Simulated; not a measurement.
What a change of settings does to a run on TiSb

The structure comes from a relaxation in the same program, started in the wurtzite type, and has space group P6_3/mmc. Whether it is a known phase or the ground state wasn't checked. The relaxation left the symmetry of that type.

First run: DFT, PBE, PAW with the program's default frozen-core files, scalar-relativistic.

Command: `dft run input.yaml --threads 1 --pin off --max-ram 3072MiB --backend cpu --events-out ev --progress --plain --runs-dir out` The run took about 73 s on 1 thread of a shared machine.

```yaml
crystal:
  lattice:
    - [4.7741292113, 0.0, 0.0]
    - [-2.3870646057, 4.1345171779, 0.0]
    - [0.0, 0.0, 5.4873555174]
  atoms:
    - { symbol: Ti, position: [0.3333333333, 0.6666666667, -0.0619994304] }
    - { symbol: Ti, position: [0.6666666667, 0.3333333333, 0.4380005696] }
    - { symbol: Sb, position: [0.3333333333, 0.6666666667, 0.4379994304] }
    - { symbol: Sb, position: [0.6666666667, 0.3333333333, 0.9379994304] }
kpoints:
  mp_grid: { grid: [10, 10, 6] }
  band_path:
    path:
      - [0.0, 0.0, 0.0]
      - [0.5, 0.0, 0.0]
      - [0.3333333333, 0.3333333333, 0.0]
      - [0.0, 0.0, 0.0]
      - [0.0, 0.0, 0.5]
      - [0.5, 0.0, 0.5]
      - [0.3333333333, 0.3333333333, 0.5]
      - [0.0, 0.0, 0.5]
      - [0.5, 0.0, 0.5]
    npoints: 14
scf:
  occupations: { method: fermi_dirac, width: 0.05 }
hamiltonian:
  xc: pbe
  pseudopotentials: { kind: paw }
output:
  forces: true
  stress: true
  eigenvalues: true
  efg: { contact_densities: true }
  populations: true
  bader: true
  dos: { projected: true, de: 0.2, e_range: [-14, 8] }
  write_density: true
  write_potential: true
  elf: true
  volumetric_format: npy
```

Result: converged; pressure 0.01 GPa; no gap on the k mesh; 6 SCF iterations.

Spin–orbit coupling is left out, though it moves levels of the heavy atoms by tenths of an eV or more.

The input is then changed:

```diff
@@ -10,5 +10,5 @@
     - { symbol: Sb, position: [0.6666666667, 0.3333333333, 0.9379994304] }
 kpoints:
-  mp_grid: { grid: [10, 10, 6] }
+  mp_grid: { grid: [10, 10, 6], shift: [0.5, 0.5, 0.5] }
   band_path:
     path:
@@ -24,5 +24,6 @@
     npoints: 14
 scf:
-  occupations: { method: fermi_dirac, width: 0.05 }
+  occupations: { method: methfessel_paxton, width: 0.2 }
+  mixing: { algorithm: broyden, beta: 0.3, ndim: 4 }
 hamiltonian:
   xc: pbe
@@ -34,6 +35,4 @@
   efg: { contact_densities: true }
   populations: true
-  bader: true
-  dos: { projected: true, de: 0.2, e_range: [-14, 8] }
   write_density: true
   write_potential: true
```

What does the second run give?

It converged; energy at zero smearing +3.4 meV/atom from the first run; pressure -0.01 GPa; no gap on the k mesh; 8 SCF iterations.
